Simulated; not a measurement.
Stepwise reaction of `CC(C)(C)O[Si]OC(C)(C)C` with water, as a gas-phase model of exchange steps in deposition or etching. ΔE in kJ/mol.

Gas-phase electronic energies from the program, PBE0-D4/def2-TZVP geometries. CBS: MP2 limit from def2 TZ/QZ plus the TZ coupled-cluster correction, frozen cores. This one scheme is used for every species. DFT in def2-TZVPP. B3LYP here is the variant with VWN-RPA as its local correlation; programs differ in this. Each species was taken in one conformer, which may not be the lowest.

| step | reaction | PBE-D4 | B3LYP-D4 | ωB97M-V | CCSD(T)/CBS |
| --- | --- | --- | --- | --- | --- |
| 1 | `CC(C)(C)O[Si]OC(C)(C)C` + H₂O → `CC(C)(C)O[Si]O` + `CC(C)(C)O` | -0.3 | 4.9 | -1.8 | 1.7 |
| 2 | `CC(C)(C)O[Si]O` + H₂O → `O[Si]O` + `CC(C)(C)O` | -2.8 | -0.8 | -5.3 | -1.3 |

Question: By hand: ΔE of the 2 steps together at CCSD(T)/CBS.

Answer: (1.7) + (-1.3) = 0.4 kJ/mol, or 0.2 kJ/mol a step.

In ΔE the steps differ by no more than 3.0 kJ/mol. PBE-D4 differs from CCSD(T)/CBS by -2.0 to -1.5 kJ/mol a step. Isolated molecules leave out the surface, adducts and barriers. Largest T1 diagnostic: 0.015.

Wall times of runs on species here: PBE0-D4/def2-TZVP relaxation (5 runs), 0.8 to 43 s each. They ran on 2 to 4 threads of AMD EPYC 7R13 or Arm Neoverse V1 (where recorded), plus one NVIDIA H100 GPU for 2 of the runs. Some shared hosts and GPUs; development build.
